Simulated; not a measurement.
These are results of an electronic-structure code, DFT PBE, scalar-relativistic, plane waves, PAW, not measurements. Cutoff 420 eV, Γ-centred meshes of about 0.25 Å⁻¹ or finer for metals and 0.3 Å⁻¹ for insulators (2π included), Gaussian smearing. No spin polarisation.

These are static total energies at zero pressure.

Two forms of Tl2Zn were relaxed alike.

A.

```
Zn Tl
1.0
     3.44120    0.00000    0.00000
    -1.72060    2.98017    0.00000
     0.00000    0.00000    8.05515
Zn Tl
1 2
Direct
  0.00000 0.00000 0.50000
  0.66667 0.33333 0.20388
  0.66667 0.33333 0.79612
```

B.

```
Zn Tl
1.0
     5.28882    0.00000    0.00000
    -2.64441    4.58025    0.00000
     0.00000    0.00000    6.72934
Zn Tl
2 4
Direct
  0.33333 0.66667 0.25000
  0.66667 0.33333 0.75000
  0.33333 0.66667 0.75000
  0.66667 0.33333 0.25000
  0.00000 0.00000 0.00000
  0.00000 0.00000 0.50000
```

Question: Which would you expect to be lower, and how large is the difference?

Answer: They are level within the accuracy (2 meV/atom apart, with A the lower in these runs). A has space group P-6m2 (No. 187), 27.5 Å³/atom and no gap on its mesh; B has the Ni2In type, space group P6_3/mmc (No. 194), 27.2 Å³/atom and no gap. Counting all near atoms (those within 1.25 times the shortest distance at each site; a plus sign parts nearer from farther groups; a slash parts the counts of unlike sites), A has Tl 10, Zn 6+6 and B has Tl 3+8/14, Zn 3+8. Even the lower one lies +0.16 eV/atom against the reference forms of the elements (uncorrected), so neither is stable at this level. In A, around Zn lie 6 Tl at 3.10 Å and 6 Zn at 3.44 Å; Tl has 3 Zn at 3.10 Å and 7 Tl at 3.28–3.44 Å. In B, Zn is surrounded by 3 Tl at 3.05 Å and 8 Tl at 3.36–3.49 Å; Tl on a site of symmetry -6m2 is surrounded by 3 Zn at 3.05 Å, 2 Zn at 3.36 Å and 6 Tl at 3.49 Å; around Tl on a site of symmetry -3m lie 8 Tl at 3.36–3.49 Å and 6 Zn at 3.49 Å. Both come from trial cells of a structure search, whose lowest cell (P-1, 26.7 Å³/atom) lies 85 meV/atom below the lower of the two.

For metals, differences of a few meV/atom aren't resolved. Spin–orbit coupling, which can matter for Tl, is left out. With atoms moved at random, A (by 71 meV/atom) fell into a lower structure. B had no clear such test and can be a saddle point. Some structure types and database cells were kept out of the candidates from the start, so a known form may be missing.

Run times: 3 of the runs behind this (PBE cell relaxation; inputs of 3 to 12 atoms) took 37 s to 6.3 min of wall time each, on 1 to 4 threads of Intel Xeon 6975P-C (Granite Rapids). Launch command of the longest: `dft run input.yaml --threads 4 --pin off --max-ram 10240MiB --backend cpu --events-out ev --progress --plain --runs-dir out`. The hosts were shared with other jobs. The program was a development build.
